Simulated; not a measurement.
Level of theory: DFT PBE, scalar-relativistic, plane waves, PAW, and for the lanthanide a 4f-in-core norm-conserving potential. Settings: cutoff 690 eV, Γ-centred meshes spaced at most about 0.3 Å⁻¹, and about 0.25 Å⁻¹ or finer for metals (2π included), Gaussian smearing. No spin polarisation.

Temperature and zero-point effects are left out.

Two forms of Sm2ZnTe3 were relaxed alike.

A. Space group P6/mmm (No. 191), hexagonal, a = 8.118 Å, c = 4.092 Å. Sm has 6 Te at 3.11 Å, 2 Sm at 4.09 Å, 3 Sm at 4.69 Å and 3 Zn at 4.69 Å; Zn is surrounded by 2 Zn at 4.09 Å, 12 Te at 4.55 Å and 6 Sm at 4.69 Å (long against the sum of covalent radii); Te has 4 Sm at 3.11 Å, 6 Te at 4.06–4.09 Å and 4 Zn at 4.55 Å.

B. Space group P6/mmm (No. 191), hexagonal, a = 5.911 Å, c = 6.106 Å. Sm has 2 Te at 3.05 Å, 3 Zn at 3.41 Å and 3 Sm at 3.41 Å; Zn is surrounded by 2 Te at 3.05 Å and 6 Sm at 3.41 Å; Te on a site of symmetry -6m2 is surrounded by 2 Sm at 3.05 Å and 6 Te at 3.41 Å; around Te on a site of symmetry 6/mmm lie 2 Zn at 3.05 Å and 6 Te at 3.41 Å.

Question: Which form is favoured at zero pressure, and by what margin per atom?

Answer: A is lower, by 0.95 eV/atom. A has space group P6/mmm (No. 191), 38.9 Å³/atom and no gap on its mesh; B has space group P6/mmm (No. 191), 30.8 Å³/atom and no gap. Counting Te atoms around Sm and Zn (those within 1.25 times the shortest such distance or 1.15 times the sum of covalent radii, 1.27 where that leaves under three; the shortest distance is added where it exceeds 1.18 times the sum of covalent radii), A has Sm 6, Zn 12 from 4.5 Å and B has Sm 2, Zn 2. The lower one is the more open, so pressure narrows the difference. Both come from invented guesses.

Spin–orbit coupling, which can matter for Te, is left out. Cells relaxed within their symmetry can be saddle points.

The lanthanide is trivalent by construction, without f bands, f moments or other valences.
